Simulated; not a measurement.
input.yaml

```yaml
crystal:
  lattice:
    - [3.1919531246, 0.0, 0.0]
    - [-1.5959765623, 2.7643124936, 0.0]
    - [0.0, 0.0, 5.0346060683]
  atoms:
    - { symbol: Ga, position: [0.3333333333, 0.6666666667, 0.25] }
    - { symbol: Ga, position: [0.6666666667, 0.3333333333, 0.75] }
hamiltonian:
  xc: rpbe
  pseudopotentials:
    kind: paw
    paw:
      Ga: "pseudopotentials/Ga.paw"
basis:
  ecutwfc: 420
  fft_grid_basis: typed
kpoints:
  mp_grid: { grid: [13, 13, 8], shift: [0, 0, 0] }
magnetization:
  spin_polarized: false
scf:
  occupations: { method: fermi_dirac, width: 0.1 }
  lower_state_search: "off"
output:
  stress: true
  write_density: true
  write_potential: true
  elf: true
  volumetric_format: npy
```

Terminal output

```
Engine: dft, x86_64-unknown-linux-gnu
Pseudopotentials: kind: paw
Pseudopotential: Ga, paw, valence charge 13, recommended cutoff 420 eV (normal) 
Functional definition: RPBE
  parameter kappa = 0.804
  parameter beta = 0.06672455060314922
  exchange = rpbe_x(kappa = kappa, mu = beta*pi^2/3)
  correlation = pbe_c(beta = beta)
Crystal: 2 atoms, lattice volume = 44.423 Å³
Basis set: ecut = 420 eV, 881 PW (Γ)
Bands: 17, of which v1, the nominal top of the filled ones, is band 13 counted from 1 (12 counted from 0)
Symmetry: 24 space group operations
Space group: P63/mmc (ITA 194), of the structure as read, at distance tolerance 3.5e-5 Å
k-points: 105 of 1352
Non-local potential: Ga, projectors of the file, l = 0: 2, l = 1: 2, l = 2: 3, l = 3: 1
PAW form: soft (Blöchl's): semilocal exchange-correlation on the pseudo side does not see the compensation charge
PAW frozen core: Ga, regenerated for the run's functional, and the local potential with it (the file was generated under x = pbe(κ = 0.804, μ = 0.2195149727645171), c = pbe(β = 0.06672455060314922))
PAW one-centre angular grid: Ga, 590 points (default); XC on 64 Gauss nodes
Initial density: superposition of atomic densities (neutral atoms: chi_scale 0, normalization atom), corrected by the library's trained network
Initial wavefunctions: pseudopotential atomic-orbital guess
Functional: x = rpbe, c = pbe(β = 0.06672455060314922)
SCF iter   1: F=—  HF=-7577.109292 eV  |F-HF|=—  |Δ(HF+E_count)|=         —  Δρ=4.77e-3  dr2=3.33e-3  ethr=1.77e-3  ⟨swp⟩=5.0  Hψ=7679  notcnv=0
SCF iter   2: F=—  HF=-7577.108182 eV  |F-HF|=—  |Δ(HF+E_count)|=   1.11e-3  Δρ=1.91e-3  dr2=9.18e-4  ethr=1.28e-5  ⟨swp⟩=2.0  Hψ=3724  notcnv=0
SCF iter   3: F=—  HF=-7577.108135 eV  |F-HF|=—  |Δ(HF+E_count)|=   4.74e-5  Δρ=1.12e-3  dr2=2.05e-4  ethr=3.53e-6  ⟨swp⟩=2.5  Hψ=2965  notcnv=0  defer=1
SCF iter   4: F=—  HF=-7577.108136 eV  |F-HF|=—  |Δ(HF+E_count)|=   1.66e-6  Δρ=5.30e-5  dr2=6.26e-7  ethr=7.90e-7  ⟨swp⟩=2.0  Hψ=3146  notcnv=0  defer=1
SCF iter   5: F=—  HF=-7577.108142 eV  |F-HF|=—  |Δ(HF+E_count)|=   5.41e-6  Δρ=1.18e-5  dr2=2.13e-8  ethr=2.41e-9  ⟨swp⟩=2.0  Hψ=3152  notcnv=0  defer=1
SCF iter   6: F=-7577.108142 eV  HF=-7577.108142 eV  |F-HF|=2.36e-11  |Δ(HF+E_count)|=   9.92e-9  Δρ=9.32e-7  dr2=2.22e-10  ethr=8.21e-11  ⟨swp⟩=4.6  Hψ=9748  notcnv=0
SCF 1 converged in 6 iterations: F = -7577.108142 eV  dr2 = 2.22e-10
SCF converged after 6 iterations
Free energy (F): -7577.108142 eV
Harris-Foulkes:  -7577.108142 eV  (|F-HF|=2.36e-11)
Internal energy: -7577.081337 eV  (E = F + TS)
E sigma→0 (E₀):  -7577.094739 eV
Entropy (-TS):   -0.026805 eV (-13.402 meV/atom)
Fermi energy:    7.857103 eV
--- Per-component energies (eV) ---
  E_band       = -115.562118
  E_kinetic    = 225.713745
  E_local      = -3791.823514  (includes V_loc(G=0)·N_el)
  E_nonlocal   = 843.633021
  E_hartree    = 1764.373307
  E_xc         = -137.241152
  E_vxc        = -113.478627  (∫ρ·V_xc dr)
  E_paw        = -3981.581003  (= ΣΔE_a)
  E_vpaw       = -808.352642  (= ΣTr[D̂ρ^β])
  E_aug_tail   = -0.000197  (compensation charges beyond the density's cutoff)
  E_ewald      = -2499.907403
  E_core_change = -0.248139  (= ΣΔE_core)
  E_smearing   = -0.026805  (= −TS)
  E_closure    = 0.000000  (closes the sum)
  Σ components = -7577.108142   (vs F -7577.108142, Δ=0.00e0)
--- Stress (GPa, compression-positive) ---
       -3.452506       0.000000       0.000000
        0.000000      -3.452506       0.000000
        0.000000       0.000000      -3.601101
  P = ⅓ Tr σ = -3.5020 GPa (-35.020 kbar)
--- Band table (eV; the first three rows and the last of 105) ---
  k-point 0: bands = ["-6.9989", "-6.9526", "-6.9526", "-6.9519", "-6.9373", "-6.9373", "-6.9236", "-6.9236", "-6.8235", "-6.8235", "-2.0514", "3.4105", "4.7133", "15.8496", "15.8496", "17.6870", "17.6870"]
  k-point 1: bands = ["-6.9963", "-6.9584", "-6.9584", "-6.9527", "-6.9401", "-6.9401", "-6.9134", "-6.9134", "-6.8252", "-6.8252", "-1.9583", "2.5006", "5.8051", "15.9265", "15.9265", "17.6613", "17.6613"]
  k-point 2: bands = ["-6.9893", "-6.9653", "-6.9653", "-6.9556", "-6.9473", "-6.9473", "-6.8941", "-6.8941", "-6.8305", "-6.8305", "-1.6781", "1.3244", "7.5254", "16.0223", "16.1495", "16.1495", "17.5494"]
  k-point 104: bands = ["-6.9951", "-6.9951", "-6.9323", "-6.9323", "-6.9081", "-6.9081", "-6.8847", "-6.8847", "-6.8189", "-6.8189", "4.5854", "4.5854", "6.5252", "6.5252", "7.7935", "7.7935", "15.8774"]
```

Timing: the RPBE equation of state behind this (2 atoms in its input) needed 2.9 s of wall time on 2 threads of Intel Xeon Platinum 8259CL (Skylake/Cascade Lake). The host was shared with other jobs. The program was a development build.
